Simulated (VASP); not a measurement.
# LaS: relaxation of cell and atoms with r2SCAN

Crystal: LaS.

```
La S
1.0
     3.42215    0.00000    0.00000
     0.00000    3.42215    0.00000
     0.00000    0.00000    3.42215
La S
1 1
Direct
  0.00000 0.00000 0.00000
  0.50000 0.50000 0.50000
```

The cell was built by a generator and needn't be a form met in nature.

```json
{
 "Program": "VASP 6.6.1",
 "Task": "relaxation of cell and atoms",
 "Functional": "r2SCAN",
 "Potentials or basis": "VASP PAW PBE potentials, release 64 (La, S)",
 "Cutoff": "600 eV",
 "k mesh": "12 × 12 × 12",
 "Occupations": "gaussian, width 0.05 eV",
 "Spin": "no spin polarisation",
 "Target pressure": "30 GPa",
 "Dipole correction": "no",
 "Further INCAR settings": "ALGO = Normal; EDIFF = 1e-07; IBRION = 2; EDIFFG = -0.005; NSW = 80; ISIF = 3"
}
```

```json
{
  "Relaxed volume": "18.27 Å³/atom",
  "Relaxed cell": "a = 3.319 Å, b = 3.319 Å, c = 3.319 Å, α = 90.00°, β = 90.00°, γ = 90.00°",
  "Space group after relaxing (to 0.05 Å)": "Pm-3m (No. 221)",
  "Energy change on relaxing (the enthalpy is what falls)": "+240.8 meV/atom",
  "Ionic steps": "7",
  "Pressure after relaxing": "30.0 GPa",
  "Band gap on the k mesh": "none (metal or under the smearing width)"
}
```

Step by step:
```
step  energy change (eV)  largest force (eV/Å)  pressure (GPa)  volume (Å³)
   1              0.0000                0.0000           14.74        40.08
   2              2.6475                0.0000           83.05        30.00
   3              0.4376                0.0000           28.76        36.79
   4              0.4745                0.0000           29.81        36.58
   5              0.4872                0.0000           30.17        36.52
   6              0.4706                0.0000           29.70        36.60
   7              0.4815                0.0000           30.01        36.55
```

Final structure:
```
La S
1.0
     3.31852    0.00000    0.00000
     0.00000    3.31852    0.00000
     0.00000    0.00000    3.31852
La S
1 1
Direct
  0.00000 0.00000 0.00000
  0.50000 0.50000 0.50000
```

Levels at points of the mesh, in eV from the Fermi level:
```csv
k point,band 6,band 7,band 8,band 9,band 10,band 11
"(0.00, 0.00, 0.00)",-2.73,-2.73,-2.73,-2.52,-2.52,2.44
"(0.50, 0.00, 0.00)",-7.08,-4.19,-4.19,-0.88,0.90,2.24
"(0.50, 0.50, 0.00)",-4.49,-4.49,-3.07,-0.64,1.65,1.65
"(0.50, 0.50, 0.50)",-7.70,-7.70,-7.70,2.59,2.59,2.59
```

It took 21 min on 1 thread of Intel(R) Xeon(R) Platinum 8488C (Sapphire Rapids) (shared host), peak memory 0.24 GiB.

Caveat: the cell is relaxed towards a set pressure, so the enthalpy falls and the energy may rise; the PAW data sets were made with another functional, which shifts forces and pressure a little. The run has no spin-orbit coupling, so splittings on La are missing.
